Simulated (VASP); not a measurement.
# CdS: STM pictures by Tersoff and Hamann

CdS, sheet, 2 atoms in the cell. PBE, Tersoff-Hamann STM maps; PAW potentials Cd, S (PBE set).

## Input

INCAR.step1:
```
SYSTEM = CdS
  PREC = Accurate
  ENCUT = 700
  EDIFF = 1E-7
  ISMEAR = 0
  SIGMA = 0.02
  LASPH = .TRUE.
  LREAL = .FALSE.
  ALGO = Normal
  NELM = 120
  LWAVE = .TRUE.
  LCHARG = .FALSE.
  NBANDS = 22
  KPAR = 2
  GGA = PE
```

INCAR.step2, as INCAR.step1 but for:
```
- LWAVE = .TRUE.
- KPAR = 2
+ ISTART = 1
+ LWAVE = .FALSE.
+ LPARD = .TRUE.
+ NBMOD = -2
+ EINT = -4.7636 -4.4626
```

INCAR.step3, as INCAR.step2 but for:
```
- EINT = -4.7636 -4.4626
+ EINT = -2.8451 -2.5441
```

INCAR.step4 to INCAR.step5 change the same tag again: EINT = -5.0636 -4.4626, -2.8451 -2.2441.

KPOINTS:
```
Automatic mesh
0
Gamma
  18 18 1
  0 0 0
```

POSCAR:
```
CdS
1.0
    4.2611695877      0.0000000000      0.0000000000
   -2.1305847939     -3.6902811128      0.0000000000
    0.0000000000      0.0000000000    -16.0486612573
Cd S
1 1
Direct
    0.0000000000      0.0000000000      0.5015160535
    0.3333333333      0.6666666667      0.4984839465
```

Commands (each step's output is kept before the next begins):
```
cat potpaw_PBE.64/Cd/POTCAR potpaw_PBE.64/S/POTCAR > POTCAR
cp INCAR.step1 INCAR
mpirun -np 2 vasp_std > vasp.out
cp INCAR.step2 INCAR
mpirun -np 1 vasp_std > vasp.out
mv PARCHG PARCHG.filled_states_0.3_eV_under_the_valence_top
cp INCAR.step3 INCAR
mpirun -np 1 vasp_std > vasp.out
mv PARCHG PARCHG.empty_states_0.3_eV_over_the_conduction_bottom
cp INCAR.step4 INCAR
mpirun -np 1 vasp_std > vasp.out
mv PARCHG PARCHG.filled_states_0.6_eV_under_the_valence_top
cp INCAR.step5 INCAR
mpirun -np 1 vasp_std > vasp.out
mv PARCHG PARCHG.empty_states_0.6_eV_over_the_conduction_bottom
```

## Result

STM maps: mean density at the tip's height over the top atom, largest over smallest, height range of the constant-current surface, and where the map is brightest:

| Picture | Height (Å) | Mean (e/Å³) | Contrast | Corrugation (Å) | Brightest near |
|---|---|---|---|---|---|
| filled states, 0.3 eV under the valence top | 2 | 1.38e-03 | 93.78 | – | S at 0.0 Å |
| filled states, 0.3 eV under the valence top | 3 | 8.73e-05 | 25.75 | – | S at 0.0 Å |
| filled states, 0.3 eV under the valence top | 4 | 4.97e-06 | 12.39 | 0.95 | S at 0.0 Å |
| empty states, 0.3 eV over the conduction bottom | 2 | 1.31e-04 | 44.13 | – | Cd at 0.0 Å |
| empty states, 0.3 eV over the conduction bottom | 3 | 2.46e-05 | 2.79 | – | Cd at 0.0 Å |
| empty states, 0.3 eV over the conduction bottom | 4 | 3.93e-06 | 1.44 | 0.19 | Cd at 0.0 Å |
| filled states, 0.6 eV under the valence top | 2 | 2.78e-03 | 35.61 | – | S at 0.0 Å |
| filled states, 0.6 eV under the valence top | 3 | 1.92e-04 | 10.11 | 1.00 | S at 0.0 Å |
| filled states, 0.6 eV under the valence top | 4 | 1.21e-05 | 5.05 | 0.61 | S at 0.0 Å |
| empty states, 0.6 eV over the conduction bottom | 2 | 2.43e-04 | 36.41 | – | Cd at 0.0 Å |
| empty states, 0.6 eV over the conduction bottom | 3 | 4.80e-05 | 2.67 | – | Cd at 0.0 Å |
| empty states, 0.6 eV over the conduction bottom | 4 | 7.96e-06 | 1.41 | 0.18 | Cd at 0.0 Å |

Constant-height map, filled states, 0.3 eV under the valence top, 2 Å over the top atom, scaled to its maximum; rows along a, columns along b:

| 0 | 1 | 2 | 3 | 4 | 5 | 6 | 7 | 8 | 9 | 10 | 11 |
|---|---|---|---|---|---|---|---|---|---|---|---|
| 0.06 | 0.06 | 0.08 | 0.12 | 0.19 | 0.23 | 0.26 | 0.23 | 0.19 | 0.12 | 0.08 | 0.06 |
| 0.06 | 0.06 | 0.09 | 0.16 | 0.26 | 0.37 | 0.46 | 0.46 | 0.39 | 0.26 | 0.16 | 0.10 |
| 0.08 | 0.06 | 0.08 | 0.16 | 0.29 | 0.45 | 0.63 | 0.69 | 0.63 | 0.45 | 0.27 | 0.16 |
| 0.12 | 0.07 | 0.07 | 0.12 | 0.26 | 0.45 | 0.71 | 0.90 | 0.90 | 0.71 | 0.45 | 0.26 |
| 0.19 | 0.08 | 0.05 | 0.08 | 0.19 | 0.35 | 0.63 | 0.90 | 1.00 | 0.90 | 0.63 | 0.39 |
| 0.23 | 0.10 | 0.05 | 0.05 | 0.11 | 0.23 | 0.46 | 0.73 | 0.90 | 0.90 | 0.69 | 0.46 |
| 0.26 | 0.12 | 0.05 | 0.03 | 0.05 | 0.12 | 0.26 | 0.46 | 0.63 | 0.71 | 0.63 | 0.46 |
| 0.23 | 0.12 | 0.05 | 0.02 | 0.02 | 0.05 | 0.12 | 0.23 | 0.35 | 0.45 | 0.45 | 0.37 |
| 0.19 | 0.10 | 0.05 | 0.02 | 0.01 | 0.02 | 0.05 | 0.11 | 0.19 | 0.26 | 0.29 | 0.26 |
| 0.12 | 0.08 | 0.05 | 0.03 | 0.02 | 0.02 | 0.03 | 0.05 | 0.08 | 0.12 | 0.16 | 0.16 |
| 0.08 | 0.07 | 0.05 | 0.05 | 0.05 | 0.05 | 0.05 | 0.05 | 0.05 | 0.07 | 0.08 | 0.09 |
| 0.06 | 0.06 | 0.07 | 0.08 | 0.10 | 0.12 | 0.12 | 0.10 | 0.08 | 0.07 | 0.06 | 0.06 |

Limits: the tip is a point and the surface isn't relaxed; spin-orbit coupling is left out, which changes bands, gaps and masses where heavy elements take part.

VASP 6.6.1 took 264 s on 2 cores (Intel Xeon Platinum 8259CL @ 2.50GHz (Skylake/Cascade Lake)), a shared host.
